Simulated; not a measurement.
What a trial cell of Nb₃SnH₂ relaxes into

Method: DFT PBE, scalar-relativistic, plane waves, PAW. Cutoff 420 eV, Γ-centred k mesh, Gaussian smearing, no spin polarisation in the final step.

Nb₃SnH₂ was placed on the sites of a reported ScCo3B2 cell (P6/mmm, No. 191), with Sn in place of Sc, H in place of B, Nb in place of Co, at a guessed volume.

```
Nb Sn H
1.0
     5.33843    0.00000    0.00000
    -2.66921    4.62321    0.00000
     0.00000    0.00000    3.25066
Nb Sn H
3 1 2
Direct
  0.50000 0.00000 0.50000
  0.50000 0.50000 0.50000
  0.00000 0.50000 0.50000
  0.00000 0.00000 0.00000
  0.33333 0.66667 0.00000
  0.66667 0.33333 0.00000
```

Cell and atoms relax at zero pressure; the relaxation can't lower the symmetry of the start. After a coarse first stage the cell is made exact in the group found at 0.06 Å.

Energies over the elements count from the elements' standard structures at the same level (H₂ as a molecule), with no empirical corrections.

**Question.** Describe the relaxed structure.

**Answer.** It keeps P6/mmm (No. 191). Conventional cell: a = 5.728 Å, c = 2.887 Å. Around Nb lie 4 H at 2.20 Å; Sn is coordinated by 2 Sn at 2.89 Å, 12 Nb at 3.21 Å and 6 H at 3.31 Å; around H lie 6 Nb at 2.20 Å.

```cif
data_structure
_symmetry_space_group_name_H-M 'P6/mmm'
_symmetry_Int_Tables_number 191
_cell_length_a 5.7278
_cell_length_b 5.7278
_cell_length_c 2.8874
_cell_angle_alpha 90.000
_cell_angle_beta 90.000
_cell_angle_gamma 120.000
_cell_volume 82.04
loop_
_atom_site_label
_atom_site_type_symbol
_atom_site_symmetry_multiplicity
_atom_site_Wyckoff_symbol
_atom_site_fract_x
_atom_site_fract_y
_atom_site_fract_z
_atom_site_occupancy
Nb1 Nb 3 g 0.50000 0.00000 0.50000 1
Sn1 Sn 1 a 0.00000 0.00000 0.00000 1
H1 H 2 c 0.33333 0.66667 0.00000 1
```

**Question.** What are its volume, energy, density and gap?

**Answer.** The volume per atom is 13.67 Å³ and the density is 8.09 g/cm³. The energy over the elements is 0.18 eV/atom and the gap on the 12×12×14 mesh is 0 eV (a metal).

The final run used a 12×12×14 mesh on its 6-atom cell and 0.10 eV smearing. For metals, differences of a few meV/atom aren't resolved. A structure relaxed within its symmetry needn't be a true minimum.

Cost: 3 runs of about 2.6 core-minutes in all, on Arm Neoverse V1 (shared hosts).